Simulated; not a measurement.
## Two states of CaCrF$_{6}$

```
Cr Ca F
1.0
     2.77782    4.79300    0.00615
    -2.76456    4.78534    0.02026
    -0.01689   -3.17930    4.84598
Cr Ca F
1 1 6
Direct
  0.98005 0.01296 0.99146
  0.52092 0.48813 0.50987
  0.22383 0.63732 0.75948
  0.94372 0.23135 0.78334
  0.62455 0.91680 0.74889
  0.76768 0.37165 0.21107
  0.07631 0.79870 0.23333
  0.38592 0.05068 0.22069
```

The numbers come from plane-wave PAW DFT: r2SCAN, 500 eV, 4×4×4 Γ-centred k points, fermi-dirac occupations (width 0.1 eV). Nothing was relaxed.

State A: Cr1 up (collinear spin). State B: no moments (no spin polarisation).

**Question.** Compare the two self-consistent states.

**Answer.** State A is lower by 215.2 meV an atom at zero smearing; in free energy at this smearing B lies +193.5 meV an atom from A.

| state | free energy (meV/atom) | largest moment in a small sphere (μB) | net moment (μB/cell) | gap on mesh (eV) | pressure (GPa) | largest force (eV/Å) |
| --- | --- | --- | --- | --- | --- | --- |
| A | 0.0 | 1.81 | 2.00 | 0.55 | -14.4 | 2.28 |
| B | 193.5 | 0.00 | 0.00 | metal | -15.0 | 2.40 |

Origin: a strained cell with displaced atoms, so it need not be a known compound. Caveats: atoms or cell far from equilibrium; the Fermi level lies in a narrow band between gaps, which spin or distortion may split; the k mesh is coarse if the cell is a metal.

Cost: of two timed runs behind this (inputs of 8 atoms), the shorter took 2.8 min of wall time and the longer 4.2 min, on one thread (processor not recorded). The program was a development build.
